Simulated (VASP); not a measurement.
Wanted: the native input for a VASP 6.6.1 run.

- Task: single point
- Functional: r2SCAN
- Potentials or basis: VASP PAW PBE potentials, release 64 (Cd, Te)
- Cutoff: 520 eV
- k mesh: 6 × 6 × 6
- Occupations: gaussian, width 0.01 eV
- Spin: no spin polarisation
- Dipole correction: no
- Further INCAR settings: ALGO = Normal; EDIFF = 1e-06; NBANDS = 16

Crystal: CdTe.

```
Cd Te
1.0
     0.13716    3.30363    3.30363
     3.30363    0.13716    3.30363
     3.30363    3.30363    0.13716
Cd Te
1 1
Direct
  0.00432 0.00432 0.00432
  0.24568 0.24568 0.24568
```

The cell was built by a generator and needn't be a form met in nature.

The cell isn't the ideal one: epitaxial_111 strain -3.5%.

One way to write it, as run:

POSCAR

```
CdTe
1.0
    0.1371605029      3.3036291730      3.3036291730
    3.3036291730      0.1371605029      3.3036291730
    3.3036291730      3.3036291730      0.1371605029
Cd Te
1 1
Direct
    0.0043199939      0.0043199939      0.0043199939
    0.2456800061      0.2456800061      0.2456800061
```

INCAR.step1

```
SYSTEM = CdTe
ALGO = Normal
EDIFF = 1E-4
ENCUT = 520
GGA = PE
ISMEAR = 0
LASPH = .TRUE.
LCHARG = .FALSE.
LREAL = .FALSE.
LWAVE = .TRUE.
NBANDS = 16
NELM = 100
PREC = Accurate
SIGMA = 0.01
```

INCAR.step2

```
SYSTEM = CdTe
ALGO = Normal
EDIFF = 1E-6
ENCUT = 520
ISIF = 2
ISMEAR = 0
ISTART = 1
LASPH = .TRUE.
LCHARG = .FALSE.
LMIXTAU = .TRUE.
LREAL = .FALSE.
LWAVE = .FALSE.
METAGGA = R2SCAN
NBANDS = 16
NELM = 100
PREC = Accurate
SIGMA = 0.01
```

KPOINTS

```
k-points
0
G
  6 6 6
  0 0 0
```

Potentials or basis: VASP PAW PBE potentials, release 64 (Cd, Te).

Command:

```console
$ cat potpaw_PBE.64/Cd/POTCAR potpaw_PBE.64/Te/POTCAR > POTCAR
$ cp INCAR.step1 INCAR
$ mpirun -np 1 vasp_std > vasp.out
$ cp INCAR.step2 INCAR
$ mpirun -np 1 vasp_std > vasp.out
```

It gave:

* Pressure: 1.9 GPa
* Largest force: 0.003 eV/Å
* Band gap on the k mesh: 1.10 eV, direct

Caveat: the PAW data sets were made with another functional, which shifts forces and pressure a little; spin-orbit coupling is left out, which moves the levels of the heavy elements.

Wall time 97 s on 1 thread of AMD EPYC 9R45 (Zen 5), with other jobs on the host, peak memory 0.2 GiB.
